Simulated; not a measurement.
**Rh, simple cubic: geometry optimisation**

The calculation used DFT, BLYP, plane waves (420 eV) with PAW, scalar-relativistic. (PAW data from PBE, frozen cores regenerated.)

k-point mesh 13×13×13, Fermi-Dirac smearing 0.1 eV, no spin polarisation. Cell and atoms relax.

Starting structure:

```
Rh
1.0
     2.45806    0.00000    0.00000
     0.00000    2.45806    0.00000
     0.00000    0.00000    2.45806
Rh
1
Direct
  0.00000 0.00000 0.00000
```

Question: What cell does the relaxation end in?

Answer: Pm-3m with a = 2.584 Å; 17.26 Å³ per atom against 14.85 at the start (16.2 %).

Question: How much energy does the relaxation gain?

Answer: 217.9 meV per atom.

The BLYP relaxation behind this needed 3.1 s (wall time) on 2 threads (processor not recorded). The program was a development build.
